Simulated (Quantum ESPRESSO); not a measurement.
CuO:

```
Cu O
1.0
     2.83633    0.00000    0.00000
    -1.41816    2.45633    0.00000
     0.00000    0.00000    2.76811
Cu O
1 1
Direct
  0.00000 0.00000 0.00000
  0.66667 0.33333 0.50000
```

Measurements of this composition are mostly on another form, of space group No. 15.

Base run:

```yaml
Program: Quantum ESPRESSO 7.5
Functional: LDA
Potentials_or_basis: SSSP 1.3 efficiency PBE
Cutoff: 748 eV
Density_cutoff: 5987 eV
k_mesh: 11 × 11 × 10
Occupations: fermi-dirac, width 0.05 eV
Spin: no spin polarisation
Hubbard_terms: Cu d U = 6 eV
```

Its results: band gap on the k mesh none (metal or under the smearing width); pressure -11.2 GPa.

Question: The run is repeated on the same cell with these changes: hubbard terms from Cu d U = 6 eV to Cu d U = 8 eV. What comes out?

Answer: Band gap on the k mesh none (metal or under the smearing width); pressure -8.9 GPa.

Caveats: the potentials were made for another functional, which shifts forces and pressure; an odd number of electrons without spin polarisation forces a metal; a magnetic or distorted state may lie lower; the run has no spin polarisation; U without spin polarisation on a metal has little footing.

Not every run made on this cell is shown here.

Timing: of two timed runs behind this (inputs of 2 atoms), the shorter took 63 s of wall time and the longer 64 s, on one thread of Intel Xeon Platinum 8259CL (Skylake/Cascade Lake). The hosts were shared with other jobs.
